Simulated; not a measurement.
# Structure optimisation: ruthenium, dhcp

These are results of an electronic-structure code, DFT, LDA (PW92), plane waves (420 eV) with PAW, scalar-relativistic, not measurements. The PAW files were generated under PBE, with cores re-solved for the functional.

k-point mesh 13×13×4, Fermi-Dirac smearing 0.1 eV, no spin polarisation. Cell and atoms relax.

Starting structure:

```
Ru
1.0
     2.67630    0.00000    0.00000
    -1.33815    2.31775    0.00000
     0.00000    0.00000    8.74081
Ru
4
Direct
  0.00000 0.00000 0.00000
  0.00000 0.00000 0.50000
  0.33333 0.66667 0.25000
  0.66667 0.33333 0.75000
```

Task: What cell does the relaxation end in?

Result: P6_3/mmc with a = 2.664 Å, c = 8.554 Å (c/a = 3.211); 13.14 Å³ per atom against 13.55 at the start (-3.0 %).

Task: How much energy does the relaxation gain?

Result: 17.5 meV per atom.

Path of the relaxation (the plane waves are chosen anew near the end, which can shift the energy a little):

| step | E − E(final) (meV/atom) | V (Å³/atom) | P (GPa) | max force (eV/Å) |
| --- | --- | --- | --- | --- |
| 0 | 17.53 | 13.555 | -10.30 | 0.000 |
| 1 | 0.10 | 13.176 | -0.87 | 0.000 |
| 2 | -0.06 | 13.146 | -0.03 | 0.000 |
| 3 | -0.06 | 13.144 | 0.00 | 0.000 |
| 4 | 0.00 | 13.144 | 0.00 | 0.000 |

The run behind this (4 atoms in its input) took 15 s (wall time) on 2 threads (processor not recorded). The program was a development build.
